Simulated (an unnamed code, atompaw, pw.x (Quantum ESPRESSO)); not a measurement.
**Equation-of-state test of one PAW (atompaw) potential (Co (Z = 27))**

Co, PAW, made with atompaw 4.2.0.5 (PBEsol, scalar-relativistic). Core [Ar], reference 3d7 4s1.75 4p0.25. Waves: 4s (bound): rc 3.00 bohr; 4s channel at 1.15 Ry: rc 3.00 bohr; 4p (bound): rc 3.00 bohr; 4p channel at 0.2 Ry: rc 3.00 bohr; 3d (bound): rc 1.25 bohr; 3d channel at 4.5 Ry: rc 1.25 bohr. Local part: troulliermartins scheme with l = 3 at 0 Ry, radius 2.00 bohr. Core correction: smooth core density matched at 1.55 bohr. Augmentation charge: sinc compensation charge, radius 2.45 bohr; PAW radius 3.00 bohr; waves and projectors: custom rrkj vanderbiltortho.

Crystal test: bcc Co in pw.x 7.5, no spin, 17³ k-points, Fermi–Dirac smearing 0.01 Ry, cutoffs 145/900 Ry. The reference is all-electron LAPW (unnamed code) with the same functional, mesh and smearing; V0 and B0 come from Birch–Murnaghan fits to the pressures at five volumes. Errors are pseudo minus all-electron; Δ is the rms difference of the E(V) curves that follow from these fits, minima aligned, over ±6 % about the mean V0. Mesh and smearing are coarse, so the numbers serve the comparison and aren't converged zero-temperature values; the lattice is a test structure that the element need not adopt. Spin polarisation and strong correlation are left out, which matters for this element.

All-electron: a0 = 2.729 Å (V0 = 10.16 Å³/atom), B0 = 264.8 GPa.

Task: How far does the potential miss the all-electron equation of state?

Result: mean pressure error (GPa): -5.42; a0 (Å): 2.710; a0 error (%): -0.66; B0 error (%): +8.6; Δ (meV/atom): 12.0. The largest radius (3.00 bohr) exceeds half the bond length (2.23 bohr), so the spheres overlap, which is one possible source of error among others. This is a poor potential for the solid. The logarithmic derivative shows an extra or strongly shifted pseudo pole above the reference energy (s near 1.34 Ry).

| V (Å³/atom) | P all-electron (GPa) | P pseudo (GPa) |
| --- | --- | --- |
| 9.621 | 16.34 | 10.75 |
| 9.874 | 8.02 | 2.45 |
| 10.127 | 0.79 | -4.67 |
| 10.380 | -5.46 | -10.80 |
| 10.633 | -10.89 | -16.02 |

Task: At the middle volume, how do free energy and pressure move when the wave cutoff is lowered (ecutrho held at 900 Ry)?

Result:

```json
{"cutoff (Ry)": "65", "shift of F (meV/atom)": "+173.2", "shift of P (GPa)": "-13.99"}
{"cutoff (Ry)": "87", "shift of F (meV/atom)": "+70.7", "shift of P (GPa)": "-1.88"}
{"cutoff (Ry)": "116", "shift of F (meV/atom)": "+3.6", "shift of P (GPa)": "-0.39"}
```

The run at the middle volume (165 k-points, 20 iterations) took about 65 s on one core of a shared host (Intel(R) Xeon(R) 6975P-C, 96 threads, 744 GiB, load 113).
